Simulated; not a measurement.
## DyAg under compression: one row to predict

The cell was reached from a generator's guess, though it ends in a space group that the part of the Crystallography Open Database at hand lists for this formula.

Level of theory: DFT PBE, scalar-relativistic, plane waves, PAW, and for the lanthanide a 4f-in-core norm-conserving potential. Plane waves to 630 eV, a 12×12×12 mesh through Γ for the 2-atom cell and 0.10 eV Gaussian smearing; no spin polarisation.

```cif
data_structure
_symmetry_space_group_name_H-M 'P 1'
_symmetry_Int_Tables_number 1
_cell_length_a 3.6274
_cell_length_b 3.6274
_cell_length_c 3.6274
_cell_angle_alpha 90.000
_cell_angle_beta 90.000
_cell_angle_gamma 90.000
_cell_volume 47.73
loop_
_atom_site_label
_atom_site_type_symbol
_atom_site_fract_x
_atom_site_fract_y
_atom_site_fract_z
_atom_site_occupancy
Dy1 Dy 0.00000 0.00000 0.00000 1
Ag1 Ag 0.50000 0.50000 0.50000 1
```

The cell was set to several volumes, with shape and atoms relaxed at each where symmetry leaves them free. Pressure is positive in compression, and energies count from the lowest row. No row has a gap on its mesh.

```csv
row,V (Å³/atom),P (GPa),ΔE (meV/atom)
1,21.000,11.92,95.4
2,21.716,?,?
3,22.432,5.01,21.1
4,23.148,2.30,4.9
5,23.864,0.00,0.0
6,24.580,-1.95,4.6
7,25.296,-3.61,17.2
8,26.250,-5.42,44.4
```

Question: Find B = −V·ΔP/ΔV from rows 4 and 6 and from rows 1 and 3, and from the two its slope B′ and its value B0 at zero pressure.

Answer: Rows 4 and 6 give −(23.148 + 24.580)/2 × (-1.95 − (2.30))/(24.580 − 23.148) = 70.8 GPa at a mean pressure of 0.17 GPa. Rows 1 and 3 give −(21.000 + 22.432)/2 × (5.01 − (11.92))/(22.432 − 21.000) = 104.8 GPa at a mean pressure of 8.46 GPa. So B′ = (104.8 − 70.8)/(8.46 − (0.17)) = 4.10 and B0 = 70.8 − 4.10 × (0.17) = 70.1 GPa. A third-order Birch–Murnaghan fit to all the energies gives B0 = 70.7 GPa and B′ = 4.4.

Question: Estimate the pressure and energy of row 2.

Answer: From row 5, V0 = 23.864 × (1 + (0.00)/70.1) = 23.864 Å³/atom. Murnaghan's form P = (B0/B′)·[(V0/V)^B′ − 1] gives (70.1/4.10) × [(23.864/21.716)^4.10 − 1] = 8.07 GPa; the computed pressure is 8.19 GPa, so the estimate is off by -0.12 GPa. The work of compression from row 3, with the mean of the two pressures, gives ΔE = 21.1 + (8.07 + 5.01)/2 × (22.432 − 21.716)/160.2 × 1000 = 50.3 meV/atom (1 eV/Å³ = 160.2 GPa); the computed value is 50.5 meV/atom.

All volumes keep the k mesh of the relaxed cell. A structure relaxed within its symmetry needn't be a true minimum.

The lanthanide is trivalent by construction, without f bands, f moments or other valences.

Wall-clock times with 2 atoms in the input, where recorded: PBE single point (7 runs), 3 to 4.7 s each; PBE cell relaxation (2 runs), 2.2 to 11 s each. They ran on one thread of AMD EPYC 9R45 (Zen 5). Launch command: `dft run input.yaml --threads 1 --pin off --max-ram 2816MiB --backend cpu --events-out ev --progress --plain --runs-dir out`. Each time covers all that its run computed. The hosts were shared, and the program was a development build.
